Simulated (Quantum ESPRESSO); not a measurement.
# GaSb (F-43m): modes at Γ and the response to a field

Which modes does GaSb (F-43m) have at the zone centre?

Main program and level: Quantum ESPRESSO 7.5; DFT LDA, scalar-relativistic, plane waves, GBRV ultrasoft pseudopotentials.

The database entry behind the starting cell differs from later determinations by our own check (about 0.4 % long), so it need not match the best structure at ambient conditions.

### 1. Set-up

Symmetry: F-43m, No. 216, cubic system. The conventional cell has a = 6.118 Å, b = 6.118 Å, c = 6.118 Å, α = 90.00°, β = 90.00°, γ = 90.00°. Ga has 4 Sb at 2.65 Å nearest. Nearest to Sb lie 4 Ga at 2.65 Å. Farther neighbours are not listed.

### 2. A probe with smearing

Before anything dear is run, a loose run with smearing shows whether this is a metal and how far the cell is from rest.

Input file probe.in:

```
&CONTROL
  calculation = 'scf'
  prefix      = 'x'
  outdir      = './tmp'
  pseudo_dir  = './pseudo'
  tprnfor     = .true.
  tstress     = .true.
  verbosity   = 'high'
/
&SYSTEM
  ibrav       = 2
  celldm(1)   = 11.56134443
  nat         = 2
  ntyp        = 2
  ecutwfc     = 50.0
  ecutrho     = 400.0
  occupations = 'smearing'
  smearing    = 'gaussian'
  degauss     = 0.01
/
&ELECTRONS
  conv_thr         = 1.0d-07
  mixing_beta      = 0.7
  electron_maxstep = 100
/
ATOMIC_SPECIES
 Ga     69.7230  Ga.upf
 Sb    121.7600  Sb.upf
ATOMIC_POSITIONS crystal
 Ga     0.000000000   0.000000000   0.000000000
 Sb     0.250000000   0.250000000   0.250000000
K_POINTS automatic
 6 6 6 1 1 1
```

The run is started by

```bash
$ OMP_NUM_THREADS=1 mpirun -n 4 pw.x -nk 4 -in probe.in > probe.out
```

The program printed:

```text
[banners, grids, parts of the stress and lines that vanish by symmetry left out]
Program PWSCF v.7.5
     bravais-lattice index     =            2
     lattice parameter (alat)  =      11.5613  a.u.
[...]
kinetic-energy cutoff     =      50.0000  Ry
     charge density cutoff     =     400.0000  Ry
     scf convergence threshold =      1.0E-07
[...]
Exchange-correlation=  SLA  PZ   NOGX NOGC
                           (   1   1   0   0   0   0   0)
[...]
24 Sym. Ops. (no inversion) found
[...]
(     0          1          0      )
                  (     0          0          1      )
[...]
(  0.0000000  1.0000000  0.0000000 )
                  (  0.0000000  0.0000000  1.0000000 )
[...]
(     1          0         -1      )
                  (     0          0         -1      )
[...]
(  0.0000000  1.0000000  0.0000000 )
[...]
(    -1          0          1      )
                  (    -1          0          0      )
[...]
(  0.0000000  0.0000000  1.0000000 )
                  (  0.0000000 -1.0000000  0.0000000 )
[...]
number of k points=    28  Gaussian smearing, width (Ry)=  0.0100
[...]
End of self-consistent calculation
[...]
the Fermi energy is     8.0469 ev
!    total energy              =    -599.56211967 Ry
[...]
convergence has been achieved in  10 iterations
[...]
atom    1 type  1   force =     0.00000000    0.00000000    0.00000000
     atom    2 type  2   force =    -0.00000000    0.00000000    0.00000000
[...]
Total force =     0.000000     Total SCF correction =     0.000000
[...]
total   stress  (Ry/bohr**3)                   (kbar)     P=      -18.69
[...]
XML data file, charge density, pseudopotentials, collected wavefunctions

   JOB DONE.
```

The job ended after 9.5 s (4 MPI ranks of Arm Neoverse V2, shared host).

This step gave:

| Property | Result |
| --- | --- |
| volume per atom | 28.62 Å³ |
| pressure | -1.869 GPa |
| gap on the k-mesh | 0.4567 eV |

A gap of 0.46 eV opens on this mesh, so the crystal is taken as an insulator; the start stands at -1.9 GPa.

### 3. Relaxing the cell and atoms

The relaxation runs at a cutoff a fifth above that of the response, since stress converges more slowly with the basis than frequencies do. Forces and stress are brought to rest with tight thresholds.

Input file relax.in:

```
&CONTROL
  calculation   = 'vc-relax'
  prefix        = 'x'
  outdir        = './tmp'
  pseudo_dir    = './pseudo'
  tprnfor       = .true.
  tstress       = .true.
  forc_conv_thr = 2.0d-05
  etot_conv_thr = 1.0d-07
  nstep         = 40
/
&SYSTEM
  ibrav       = 2
  celldm(1)   = 11.56134443
  nat         = 2
  ntyp        = 2
  ecutwfc     = 60
  ecutrho     = 480.0
  occupations = 'fixed'
  nbnd        = 19
/
&ELECTRONS
  conv_thr         = 1.0d-11
  mixing_beta      = 0.7
  electron_maxstep = 100
/
&IONS
/
&CELL
  press_conv_thr = 0.2
/
ATOMIC_SPECIES
 Ga     69.7230  Ga.upf
 Sb    121.7600  Sb.upf
ATOMIC_POSITIONS crystal
 Ga     0.000000000   0.000000000   0.000000000
 Sb     0.250000000   0.250000000   0.250000000
K_POINTS automatic
 10 10 10 1 1 1
```

The run is started by

```bash
$ OMP_NUM_THREADS=1 mpirun -n 4 pw.x -nk 4 -in relax.in > relax.out
```

The program printed:

```text
[banners, grids, parts of the stress and lines that vanish by symmetry left out]
[banner, memory and clock lines left out]
Program PWSCF v.7.5

[...]
kinetic-energy cutoff     =      60.0000  Ry
     charge density cutoff     =     480.0000  Ry
     scf convergence threshold =      1.0E-11
[...]
energy convergence thresh.=      1.0E-07
     force convergence thresh. =      2.0E-05
     press convergence thresh. =      2.0E-01
     Exchange-correlation=  SLA  PZ   NOGX NOGC
                           (   1   1   0   0   0   0   0)
[...]
24 Sym. Ops. (no inversion) found
[...]
number of k points=   110
[...]
End of self-consistent calculation
[...]
highest occupied, lowest unoccupied level (ev):     7.8817    8.2310
!    total energy              =    -599.56265996 Ry
[...]
convergence has been achieved in  19 iterations
[...]
atom    1 type  1   force =    -0.00000000   -0.00000000   -0.00000000
     atom    2 type  2   force =     0.00000000    0.00000000    0.00000000
     Total force =     0.000000     Total SCF correction =     0.000000
[...]
total   stress  (Ry/bohr**3)                   (kbar)     P=      -17.77
[...]
number of bfgs steps    =   0
[...]
CELL_PARAMETERS (alat= 11.56134443)
[...]
ATOMIC_POSITIONS (crystal)
Ga               0.0000000000       -0.0000000000        0.0000000000
Sb               0.2500000000        0.2500000000        0.2500000000
[...]
New effective cutoffs (rho, wfc):  482.57   60.36
[...]
End of self-consistent calculation
[...]
highest occupied, lowest unoccupied level (ev):     8.0042    8.3734
!    total energy              =    -599.56302292 Ry
[...]
convergence has been achieved in   6 iterations
[...]
atom    1 type  1   force =     0.00000000    0.00000000    0.00000000
     atom    2 type  2   force =     0.00000000    0.00000000    0.00000000
     Total force =     0.000000     Total SCF correction =     0.000000
[...]
total   stress  (Ry/bohr**3)                   (kbar)     P=      -13.39
[...]
number of bfgs steps    =   1
[...]
CELL_PARAMETERS (alat= 11.56134443)
[...]
ATOMIC_POSITIONS (crystal)
Ga               0.0000000000       -0.0000000000        0.0000000000
Sb               0.2500000000        0.2500000000        0.2500000000
[...]
New effective cutoffs (rho, wfc):  486.98   60.91
[...]
End of self-consistent calculation
[...]
highest occupied, lowest unoccupied level (ev):     8.1909    8.5906
!    total energy              =    -599.56337194 Ry
[...]
convergence has been achieved in   9 iterations
[...]
atom    1 type  1   force =    -0.00000000   -0.00000000    0.00000000
     atom    2 type  2   force =    -0.00000000    0.00000000   -0.00000000
     Total force =     0.000000     Total SCF correction =     0.000000
[...]
total   stress  (Ry/bohr**3)                   (kbar)     P=       -6.52
[...]
number of bfgs steps    =   2
[...]
CELL_PARAMETERS (alat= 11.56134443)
[...]
ATOMIC_POSITIONS (crystal)
[...]
New effective cutoffs (rho, wfc):  491.15   61.43
[...]
End of self-consistent calculation
[...]
highest occupied, lowest unoccupied level (ev):     8.3683    8.7970
!    total energy              =    -599.56346816 Ry
[...]
convergence has been achieved in   9 iterations
[...]
atom    1 type  1   force =     0.00000000    0.00000000    0.00000000
     atom    2 type  2   force =    -0.00000000   -0.00000000   -0.00000000
     Total force =     0.000000     Total SCF correction =     0.000000
[...]
total   stress  (Ry/bohr**3)                   (kbar)     P=        0.36
[...]
number of bfgs steps    =   3
[...]
CELL_PARAMETERS (alat= 11.56134443)
[...]
ATOMIC_POSITIONS (crystal)
[...]
New effective cutoffs (rho, wfc):  490.94   61.41
[...]
End of self-consistent calculation
[...]
highest occupied, lowest unoccupied level (ev):     8.3591    8.7863
!    total energy              =    -599.56346846 Ry
[...]
convergence has been achieved in   6 iterations
[...]
atom    1 type  1   force =     0.00000000   -0.00000000   -0.00000000
     atom    2 type  2   force =    -0.00000000   -0.00000000   -0.00000000
     Total force =     0.000000     Total SCF correction =     0.000000
[...]
total   stress  (Ry/bohr**3)                   (kbar)     P=       -0.01
[...]
number of bfgs steps    =   4
[...]
small trust_radius: resetting bfgs history
[...]
CELL_PARAMETERS (alat= 11.56134443)
[...]
ATOMIC_POSITIONS (crystal)
[...]
New effective cutoffs (rho, wfc):  490.94   61.41
[...]
End of self-consistent calculation
[...]
highest occupied, lowest unoccupied level (ev):     8.3591    8.7863
!    total energy              =    -599.56346846 Ry
[...]
convergence has been achieved in   2 iterations
[...]
atom    1 type  1   force =    -0.00000000   -0.00000000    0.00000000
     atom    2 type  2   force =     0.00000000    0.00000000    0.00000000
     Total force =     0.000000     Total SCF correction =     0.000000
[...]
total   stress  (Ry/bohr**3)                   (kbar)     P=       -0.00
[...]
bfgs converged in   6 scf cycles and   5 bfgs steps
[...]
End of BFGS Geometry Optimization
     Final enthalpy           =    -599.5634684583 Ry
     File ./tmp/x.bfgs deleted, as requested
[...]
CELL_PARAMETERS (alat= 11.56134443)
[...]
ATOMIC_POSITIONS (crystal)
Ga               0.0000000000       -0.0000000000       -0.0000000000
Sb               0.2500000000        0.2500000000        0.2500000000
[...]
Final scf calculation at the relaxed structure.
[...]
kinetic-energy cutoff     =      60.0000  Ry
     charge density cutoff     =     480.0000  Ry
     scf convergence threshold =      1.0E-13
[...]
press convergence thresh. =      2.0E-01
     Exchange-correlation=  SLA  PZ   NOGX NOGC
                           (   1   1   0   0   0   0   0)
[...]
24 Sym. Ops. (no inversion) found
[...]
number of k points=   110
[...]
c_bands:  1 eigenvalues not converged
     c_bands:  1 eigenvalues not converged
     c_bands:  1 eigenvalues not converged
     c_bands:  1 eigenvalues not converged
[...]
c_bands:  1 eigenvalues not converged
     c_bands:  1 eigenvalues not converged
[...]
End of self-consistent calculation
[...]
highest occupied, lowest unoccupied level (ev):     8.3591    8.7863
!    total energy              =    -599.56337636 Ry
[...]
convergence has been achieved in  20 iterations
[...]
atom    1 type  1   force =     0.00000000    0.00000000    0.00000000
     atom    2 type  2   force =    -0.00000000   -0.00000000   -0.00000000
     Total force =     0.000000     Total SCF correction =     0.000000
[...]
total   stress  (Ry/bohr**3)                   (kbar)     P=        0.31
[...]
XML data file, charge density, pseudopotentials, collected wavefunctions
```

Run time: 4.4 min. Hardware: 4 MPI ranks; 17 min of CPU time.

Relaxation path:

```tsv
step	energy less that of the first step (eV)	largest force (eV/Å)	pressure (GPa)	volume (Å³)
1	0.0000	0.0000	-1.78	57.25
2	-0.0049	0.0000	-1.34	56.73
3	-0.0097	0.0000	-0.65	55.96
4	-0.0110	0.0000	0.04	55.25
5	-0.0110	0.0000	0.00	55.29
6	-0.0110	0.0000	0.00	55.29
7	-0.0097	0.0000	0.03	55.29
```

```tsv
conventional cell, symmetrised	before	after	change
a (Å)	6.118	6.047	-1.2 %
b (Å)	6.118	6.047	-1.2 %
c (Å)	6.118	6.047	-1.2 %
volume (Å³/atom)	28.62	27.64	-3.4 %
```

Final coordinates:

```xyz
2
Lattice="-3.0236 0.0000 3.0236 0.0000 3.0236 3.0236 -3.0236 3.0236 0.0000" Properties=species:S:1:pos:R:3 pbc="T T T"
Ga    0.0000    0.0000    0.0000
Sb   -1.5118    1.5118    1.5118
```

The last row of the table of steps is pw.x's closing run on a basis chosen anew for the final cell, so its energy can jump.

Read from the output:

| Item | Value |
| --- | --- |
| volume per atom | 27.64 Å³ |
| pressure | 0.031 GPa |
| gap on the k-mesh | 0.4272 eV |

The volume changes by -3.4 % from the cell with which this run began.

### 4. Ground state

Perturbation theory inherits every error of the wavefunctions, so the threshold is set near the limit of the arithmetic. With a gap, occupations are fixed, which also allows the response to an electric field.

Input file scf.in:

```
&CONTROL
  calculation = 'scf'
  prefix      = 'x'
  outdir      = './tmp'
  pseudo_dir  = './pseudo'
  tprnfor     = .true.
  tstress     = .true.
/
&SYSTEM
  ibrav       = 2
  celldm(1)   = 11.4277232
  nat         = 2
  ntyp        = 2
  ecutwfc     = 50.0
  ecutrho     = 400.0
  occupations = 'fixed'
  nbnd        = 19
/
&ELECTRONS
  conv_thr         = 1.0d-12
  mixing_beta      = 0.7
  electron_maxstep = 100
/
ATOMIC_SPECIES
 Ga     69.7230  Ga.upf
 Sb    121.7600  Sb.upf
ATOMIC_POSITIONS crystal
 Ga     0.000000000   0.000000000   0.000000000
 Sb     0.250000000   0.250000000   0.250000000
K_POINTS automatic
 8 8 8 1 1 1
```

The run is started by

```bash
$ OMP_NUM_THREADS=1 mpirun -n 4 pw.x -nk 4 -in scf.in > scf.out
```

The program printed:

```text
[banners, grids, parts of the stress and lines that vanish by symmetry left out]
[banner, memory and clock lines left out]
Program PWSCF v.7.5

[...]
kinetic-energy cutoff     =      50.0000  Ry
     charge density cutoff     =     400.0000  Ry
     scf convergence threshold =      1.0E-12
[...]
Exchange-correlation=  SLA  PZ   NOGX NOGC
                           (   1   1   0   0   0   0   0)
[...]
24 Sym. Ops. (no inversion) found
[...]
number of k points=    60
[...]
End of self-consistent calculation
[...]
highest occupied, lowest unoccupied level (ev):     8.3327    8.7965
!    total energy              =    -599.56288638 Ry
[...]
convergence has been achieved in  19 iterations
[...]
atom    1 type  1   force =     0.00000000    0.00000000    0.00000000
     atom    2 type  2   force =     0.00000000    0.00000000    0.00000000
     Total force =     0.000000     Total SCF correction =     0.000000
[...]
total   stress  (Ry/bohr**3)                   (kbar)     P=       -0.72
[...]
XML data file, charge density, pseudopotentials, collected wavefunctions
```

Elapsed: 27 s, on 4 MPI ranks; 1.8 min of CPU time.

This step gave:

| Quantity | Value |
| --- | --- |
| pressure | -0.072 GPa |
| gap on the k-mesh | 0.4638 eV |

The cell stands at -0.072 GPa, close enough for phonons.

(Continued in part 2 of 4.)

[Host names and launcher messages were left out of these logs when they were recorded.]

[Logs are printed without paths, hosts, clocks, repeated set-up lines and the standing remarks that a program may print on its own settings, such as how far it seeks lower states.]

[Hosts, paths, dates, database ids (printed as entryN), source tags and the programs' standing remarks are cut or masked in the printed files.]
